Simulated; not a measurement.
Input

```yaml
crystal:
  lattice:
    - [4.7388902474, 0.0, 0.0]
    - [-2.3694451237, 4.10399934, 0.0]
    - [0.0, 0.0, 2.8204486183]
  atoms:
    - { symbol: Au, position: [0.0, 1.0, 0.0] }
    - { symbol: Au, position: [0.3333333333, 0.6666666667, 0.5] }
    - { symbol: Au, position: [0.6666666667, 0.3333333333, 0.5] }
hamiltonian:
  xc: blyp
  pseudopotentials:
    kind: paw
    paw:
      Au: "pseudopotentials/Au.paw"
basis:
  ecutwfc: 420
  fft_grid_basis: typed
kpoints:
  mp_grid: { grid: [9, 9, 12], shift: [0, 0, 0] }
magnetization:
  spin_polarized: false
scf:
  occupations: { method: fermi_dirac, width: 0.1 }
  lower_state_search: "off"
output:
  stress: true
```

Output

```
Engine: dft, x86_64-unknown-linux-gnu
Pseudopotentials: kind: paw
Pseudopotential: Au, paw, valence charge 19, recommended cutoff 420 eV (normal) 
Functional definition: BLYP
  parameter beta = 0.0042
  parameter a = 0.04918
  parameter b = 0.132
  parameter c = 0.2533
  parameter d = 0.349
  exchange = b88_x(beta = beta)
  correlation = lyp_c(a = a, b = b, c = c, d = d)
Crystal: 3 atoms, lattice volume = 54.853 Å³
Basis set: ecut = 420 eV, 1071 PW (Γ), exchange–correlation on 64×64×40 points (8 copies of the dense FFT grid, shifted against one another)
Bands: 33, of which v1, the nominal top of the filled ones, is band 29 counted from 1 (28 counted from 0)
Symmetry: 24 space group operations
Space group: P6/mmm (ITA 191), of the structure as read, at distance tolerance 3.8e-5 Å
k-points: 84 of 972
Non-local potential: Au, projectors of the file, l = 0: 3, l = 1: 2, l = 2: 2, l = 3: 1
PAW form: soft (Blöchl's): semilocal exchange-correlation on the pseudo side does not see the compensation charge
PAW frozen core: Au, regenerated for the run's functional, and the local potential with it (the file was generated under x = pbe(κ = 0.804, μ = 0.2195149727645171), c = pbe(β = 0.06672455060314922))
PAW one-centre angular grid: Au, 590 points (default); XC on 64 Gauss nodes
Initial density: superposition of atomic densities (neutral atoms: chi_scale 0, normalization atom), corrected by the library's trained network
Initial wavefunctions: pseudopotential atomic-orbital guess
Functional: x = b88, c = lyp
SCF iter   1: F=—  HF=-39527.793406 eV  |F-HF|=—  |Δ(HF+E_count)|=         —  Δρ=6.92e-3  dr2=2.73e-2  ethr=1.77e-3  ⟨swp⟩=5.4  Hψ=9198  notcnv=0
SCF iter   2: F=—  HF=-39527.791555 eV  |F-HF|=—  |Δ(HF+E_count)|=   1.85e-3  Δρ=3.99e-3  dr2=7.97e-3  ethr=4.80e-5  ⟨swp⟩=1.6  Hψ=4134  notcnv=0
SCF iter   3: F=—  HF=-39527.791168 eV  |F-HF|=—  |Δ(HF+E_count)|=   3.87e-4  Δρ=9.90e-4  dr2=3.87e-4  ethr=1.40e-5  ⟨swp⟩=2.1  Hψ=3710  notcnv=0
SCF iter   4: F=—  HF=-39527.791340 eV  |F-HF|=—  |Δ(HF+E_count)|=   1.73e-4  Δρ=1.85e-4  dr2=1.31e-5  ethr=6.80e-7  ⟨swp⟩=2.1  Hψ=4033  notcnv=0
SCF iter   5: F=—  HF=-39527.791391 eV  |F-HF|=—  |Δ(HF+E_count)|=   5.06e-5  Δρ=5.30e-5  dr2=1.45e-6  ethr=2.30e-8  ⟨swp⟩=2.1  Hψ=4343  notcnv=0
SCF iter   6: F=—  HF=-39527.791392 eV  |F-HF|=—  |Δ(HF+E_count)|=   5.18e-7  Δρ=1.66e-5  dr2=1.96e-7  ethr=2.54e-9  ⟨swp⟩=2.0  Hψ=4150  notcnv=0
SCF iter   7: F=-39527.791392 eV  HF=-39527.791392 eV  |F-HF|=1.45e-8  |Δ(HF+E_count)|=   2.39e-8  Δρ=7.18e-6  dr2=3.37e-8  ethr=1.75e-10  ⟨swp⟩=4.0  Hψ=9251  notcnv=0
SCF 1 converged in 7 iterations: F = -39527.791392 eV  dr2 = 3.37e-8
SCF converged after 7 iterations
Free energy (F): -39527.791392 eV
Harris-Foulkes:  -39527.791392 eV  (|F-HF|=1.45e-8)
Internal energy: -39527.762912 eV  (E = F + TS)
E sigma→0 (E₀):  -39527.777152 eV
Entropy (-TS):   -0.028480 eV (-9.493 meV/atom)
Fermi energy:    19.284755 eV
--- Per-component energies (eV) ---
  E_band       = -684.580932
  E_kinetic    = 1816.778657
  E_local      = -5452.606932  (includes V_loc(G=0)·N_el)
  E_nonlocal   = 215.145005
  E_hartree    = 2312.517211
  E_xc         = -674.218064
  E_vxc        = -811.664039  (∫ρ·V_xc dr)
  E_paw        = -29210.244941  (= ΣΔE_a)
  E_vpaw       = -1077.284507  (= ΣTr[D̂ρ^β])
  E_aug_tail   = 0.003941  (compensation charges beyond the density's cutoff)
  E_ewald      = -8535.564665
  E_core_change = 0.426876  (= ΣΔE_core)
  E_smearing   = -0.028480  (= −TS)
  E_closure    = 0.000000  (closes the sum)
  Σ components = -39527.791392   (vs F -39527.791392, Δ=0.00e0)
--- Stress (GPa, compression-positive) ---
       10.925010      -0.000000       0.000000
       -0.000000      10.925010       0.000000
        0.000000       0.000000       9.088386
  P = ⅓ Tr σ = 10.3128 GPa (103.128 kbar)
```

The BLYP equation of state behind this (3 atoms in its input) took 1.6 s on 2 threads of AMD EPYC 9R45 (Zen 5). The host was shared with other jobs. The program was a development build.
